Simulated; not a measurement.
Computed with an electronic-structure code, DFT PBE, scalar-relativistic, plane waves, PAW. Settings: cutoff 420 eV, Γ-centred meshes spaced at most about 0.3 Å⁻¹, and about 0.25 Å⁻¹ or finer for metals (2π included), Gaussian smearing. No spin polarisation.

Temperature and zero-point effects are left out.

Task: Order these relaxed structures of BaSn₄Au by energy, lowest first, with the energy over the lowest of them.
A.

```xyz
6
Lattice="5.2297 0.0000 0.0000 -2.6149 4.5291 0.0000 0.0000 0.0000 12.0894" Properties=species:S:1:pos:R:3 pbc="T T T"
Ba    0.0000    0.0000    0.0000
Sn    0.0000    0.0000    8.7026
Sn    0.0000    0.0000    3.3868
Sn    0.0000    3.0194    6.0447
Sn    2.6149    1.5097    6.0447
Au    0.0000    0.0000    6.0447
```

B.

```xyz
6
Lattice="4.5445 0.0000 0.0000 0.0000 4.5445 0.0000 0.0000 0.0000 9.3013" Properties=species:S:1:pos:R:3 pbc="T T T"
Ba    2.2722    2.2722    0.0000
Sn    0.0000    2.2722    2.8430
Sn    2.2722    0.0000    2.8430
Sn    0.0000    2.2722    6.4583
Sn    2.2722    0.0000    6.4583
Au    0.0000    0.0000    4.6507
```

C.

```xyz
6
Lattice="0.0000 4.4710 4.4710 4.4710 0.0000 4.4710 4.4710 4.4710 0.0000" Properties=species:S:1:pos:R:3 pbc="T T T"
Ba    6.7065    6.7065    6.7065
Sn    5.5972    3.3448    5.5972
Sn    3.3448    3.3448    3.3448
Sn    3.3448    5.5972    5.5972
Sn    5.5972    5.5972    3.3448
Au    0.0000    0.0000    0.0000
```

Result: B (0 meV/atom), C (112 meV/atom), A (647 meV/atom). Forms: B P4/mmm; C F-43m; A P6/mmm. Counting all near atoms (those within 1.25 times the shortest distance at each site; a plus sign parts nearer from farther groups; a slash parts the counts of unlike sites): B has Ba 8+4, Sn 2+4+1, Au 8; C has Ba 16, Sn 6+6, Au 16; A has Ba 2, Sn 1/6, Au 2+6. All come from invented guesses. The lowest form computed isn't among them: it has space group P6/mmm (No. 191), 29.1 Å³/atom and lies 23 meV/atom below the best shown.

These runs have no spin–orbit coupling, which can matter for Au. Cells relaxed within their symmetry can be saddle points. Some types were kept out of the candidates beforehand, so the set may lack a known form.
